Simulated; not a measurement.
Computed with an electronic-structure code (plane waves, PAW, 420 eV cutoff): PBE, scalar-relativistic, no spin polarisation, 8×8×8 k-mesh, Gaussian smearing of 0.05 eV; PAW files: the program's generated set soft_2.

The calculation on LaX, where X is one element, gave:

```json
{"Space group": "P-6m2 (No. 187)", "Conventional cell": "a = 4.567 Å, b = 4.567 Å, c = 4.199 Å, α = 90.00°, β = 90.00°, γ = 120.00°", "Volume": "37.92 Å³/atom", "Band gap": "zero (semimetal)", "Density of states at the Fermi level": "about 0.0009 states/(eV·atom) (so small a value isn't resolved on this mesh)", "Bader charges": "La 1.39; X -1.39 e", "f electrons (orthogonalised atomic orbitals)": "La 0.19", "Formation energy from the elements (0 K, uncorrected)": "-0.86 eV/atom", "Bulk modulus (Birch–Murnaghan)": "43 GPa", "Pressure derivative B0′": "4.2"}
```

Sites: La on 1a, X on 1f.

Q: Which element is X?
A. Pb
B. At
C. Tl
D. Bi

A: D. X is Bi, so the compound is LaBi.

This is a trial structure: such lanthanide and actinide compounds mostly take the rock-salt structure.

For elements this heavy, spin–orbit coupling would shift levels and gaps; it isn't included here.

Wall time of the runs with 2 atoms in the input, where recorded: PBE fixed-volume relaxation (7 runs), 11 to 14 s each; PBE single point, 25 s. They ran on 2 threads of Arm Neoverse V2. The times give a sense of scale, and aren't a controlled comparison. The hosts were shared, so the times are rough. The program was a development build.
